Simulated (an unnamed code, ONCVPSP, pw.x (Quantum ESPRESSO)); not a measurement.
# Equation-of-state test of one ONCV potential (molybdenum (Mo))

| Property | Result |
| --- | --- |
| Element | Mo |
| Generator | ONCVPSP 4.0.1.1 (patched build) |
| Type | optimised norm-conserving Vanderbilt (ONCV) |
| Functional | PBEsol |
| Relativity | scalar-relativistic |
| Frozen core | [Ar] 3d10 |
| Valence charge | 14 |
| Reference configuration | 4s2 4p6 4d5 5s1 |
| Partial waves | 4s+5s: rc 1.65 bohr, ncon 4, nbas 9, qcut 9.1 1/bohr, 3 projectors, debl 0.5 Ha; 4p: rc 2.00 bohr, ncon 3, nbas 6, qcut 5.6 1/bohr, 2 projectors, debl 1.5 Ha; 4d: rc 1.90 bohr, ncon 5, nbas 9, qcut 9.2 1/bohr, 2 projectors, debl 1.4 Ha |
| Local potential | polynomial inside 1.50 bohr (lpopt 5, dvloc0 0 Ha) |
| Core correction | Teter function, fcfact 3.7, rcfact 1.2 |

Crystal test: fcc Mo in pw.x 7.5, no spin, 14³ k-points, Fermi–Dirac smearing 0.01 Ry, cutoffs 70/280 Ry. The reference is all-electron LAPW (unnamed code) with the same functional, mesh and smearing; V0 and B0 come from Birch–Murnaghan fits to the pressures at five volumes. Errors are pseudo minus all-electron; Δ is the rms difference of the E(V) curves that follow from these fits, minima aligned, over ±6 % about the mean V0. Mesh and smearing are coarse, so the numbers serve the comparison and aren't converged zero-temperature values; the lattice is a test structure that the element need not adopt.

| V (Å³/atom) | P all-electron (GPa) | P pseudo (GPa) |
| --- | --- | --- |
| 14.770 | 14.63 | 14.95 |
| 15.158 | 6.95 | 7.22 |
| 15.547 | 0.18 | 0.40 |
| 15.936 | -5.80 | -5.63 |
| 16.324 | -11.08 | -10.94 |

All-electron: a0 = 3.963 Å (V0 = 15.56 Å³/atom), B0 = 253.7 GPa.

Pseudopotential: mean pressure error (GPa): +0.22; a0 (Å): 3.964; a0 error (%): +0.03; B0 error (%): +0.3; Δ (meV/atom): 0.7.

Task: At the middle volume, how do free energy and pressure move when the wave cutoff is lowered (ecutrho kept at four times it)?

Result:

| cutoff (Ry) | shift of F (meV/atom) | shift of P (GPa) |
| --- | --- | --- |
| 32 | +2340.4 | -87.95 |
| 42 | +364.5 | -20.81 |
| 56 | +15.8 | -1.51 |

Input at the middle volume:

```
&control
  calculation='scf', prefix='x', pseudo_dir='./', outdir='./tmp', tstress=.true., disk_io='none'
/
&system
  ibrav=0, nat=1, ntyp=1, ecutwfc=70, ecutrho=280, nbnd=15,
  occupations='smearing', smearing='fd', degauss=0.01
/
&electrons
  conv_thr=1e-09, mixing_beta=0.4, electron_maxstep=70
/
ATOMIC_SPECIES
Mo 1.0 Mo.UPF
CELL_PARAMETERS angstrom
  0.00000000 1.98094401 1.98094401
  1.98094401 0.00000000 1.98094401
  1.98094401 1.98094401 0.00000000
ATOMIC_POSITIONS crystal
Mo 0.0000 0.0000 0.0000
K_POINTS automatic
14 14 14 0 0 0
```

```bash
pw.x < Mo.scf.in > Mo.scf.out
```

Lines of the output:

```
Message from routine setup:
     using ibrav=0 with symmetry is DISCOURAGED, use correct ibrav instead
     lattice parameter (alat)  =       5.2940  a.u.
     unit-cell volume          =     104.9164 (a.u.)^3
     number of electrons       =        14.00
     number of Kohn-Sham states=           15
     kinetic-energy cutoff     =      70.0000  Ry
     charge density cutoff     =     280.0000  Ry
     scf convergence threshold =      1.0E-09
     Exchange-correlation= PBESOL
     number of k points=   104  Fermi-Dirac smearing, width (Ry)=  0.0100
     iteration #  1     ecut=    70.00 Ry     beta= 0.40
     total energy              =    -141.08748703 Ry
     estimated scf accuracy    <       0.11629329 Ry
     iteration #  2     ecut=    70.00 Ry     beta= 0.40
     total energy              =    -141.09482275 Ry
     estimated scf accuracy    <       0.01020349 Ry
     iteration #  3     ecut=    70.00 Ry     beta= 0.40
     total energy              =    -141.09593972 Ry
     estimated scf accuracy    <       0.00081254 Ry
     iteration #  4     ecut=    70.00 Ry     beta= 0.40
     total energy              =    -141.09598547 Ry
     estimated scf accuracy    <       0.00003271 Ry
     iteration #  5     ecut=    70.00 Ry     beta= 0.40
     total energy              =    -141.09599105 Ry
     estimated scf accuracy    <       0.00000075 Ry
     iteration #  6     ecut=    70.00 Ry     beta= 0.40
     total energy              =    -141.09599129 Ry
     estimated scf accuracy    <       0.00000004 Ry
     iteration #  7     ecut=    70.00 Ry     beta= 0.40
     total energy              =    -141.09599127 Ry
     estimated scf accuracy    <       0.00000002 Ry
     iteration #  8     ecut=    70.00 Ry     beta= 0.40
     the Fermi energy is    20.8896 ev
!    total energy              =    -141.09599128 Ry
     estimated scf accuracy    <          5.2E-10 Ry
     smearing contrib. (-TS)   =      -0.00553014 Ry
     The total energy is F=E-TS. E is the sum of the following terms:
     one-electron contribution =     -18.51406392 Ry
     hartree contribution      =      18.08093128 Ry
     xc contribution           =     -20.62968399 Ry
     ewald contribution        =    -120.02764451 Ry
     convergence has been achieved in   8 iterations
          total   stress  (Ry/bohr**3)                   (kbar)     P=        3.95
     Message from routine punch:
     Nothing written, as per user request (disk_io='none')
```

The run at the middle volume (104 k-points, 8 iterations) took about 17 s on one core of a shared host (Neoverse-V2, 96 threads, 742 GiB, load 10).
